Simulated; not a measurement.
The calculation used DFT PBE, scalar-relativistic, plane waves, PAW. All cells share a 420 eV cutoff and Γ-centred k meshes spaced at most about 0.3 Å⁻¹ (2π included). No spin polarisation in the final relaxations.

All energies are static (0 K, no zero-point motion).

Two relaxed structures of SiGe3C4:

1.

```
CELL_PARAMETERS angstrom
-2.27503 2.27503 4.54687
2.27503 -2.27503 4.54687
2.27503 2.27503 -4.54687
ATOMIC_POSITIONS crystal
Si 0.50000 0.50000 0.00000
Ge 0.75000 0.25000 0.50000
Ge 0.25000 0.75000 0.50000
Ge 0.00000 0.00000 0.00000
C 0.38070 0.86214 0.00000
C 0.86214 0.38070 0.00000
C 0.61930 0.61930 0.48144
C 0.13786 0.13786 0.51856
```

2.

```
CELL_PARAMETERS angstrom
3.21211 0.00000 0.00000
-1.60605 2.78177 0.00000
0.00000 0.00000 10.54277
ATOMIC_POSITIONS crystal
Si 0.66667 0.33333 0.93674
Ge 0.33333 0.66667 0.43825
Ge 0.00000 0.00000 0.69141
Ge 0.00000 0.00000 0.18424
C 0.66667 0.33333 0.75657
C 0.33333 0.66667 0.24850
C 0.00000 0.00000 0.50266
C 0.00000 0.00000 0.99361
```

Task: Which form is favoured at zero pressure, and by what margin per atom?

Result: Cell 1 is lower, by 15 meV/atom. Cell 1 has Si and Ge ordered on zinc blende sites, space group I-42m (No. 121), 11.8 Å³/atom and a gap of 1.67 eV on its mesh; cell 2 has space group P3m1 (No. 156), 11.8 Å³/atom and a gap of 1.80 eV. Even the lower one lies +0.28 eV/atom against the reference forms of the elements (uncorrected), so neither is stable at this level. In cell 1, Si is surrounded by 4 C at 1.90 Å; Ge on a site of symmetry -4 has 4 C at 1.99 Å; C has 1 Si at 1.90 Å and 3 Ge at 1.99–2.00 Å; 1 more site not described. In cell 2, around Si lie 4 C at 1.90–1.95 Å; Ge on its first site has 4 C at 1.97–2.00 Å; C on its first site is surrounded by 1 Si at 1.90 Å and 3 Ge at 1.98 Å; 5 more sites not described. Both come from invented guesses.

Kohn–Sham gaps at this level usually fall short of measured ones. Cells relaxed within their symmetry can be saddle points.

Cost: of two of the runs behind this (PBE cell relaxation; inputs of 8 atoms), the shorter needed 91 s of wall time and the longer 92 s, on one thread of Arm Neoverse V2. Launch command: `dft run input.yaml --threads 1 --pin off --max-ram 2560MiB --backend cpu --events-out ev --progress --plain --runs-dir out`. The hosts were shared, and the program was a development build.
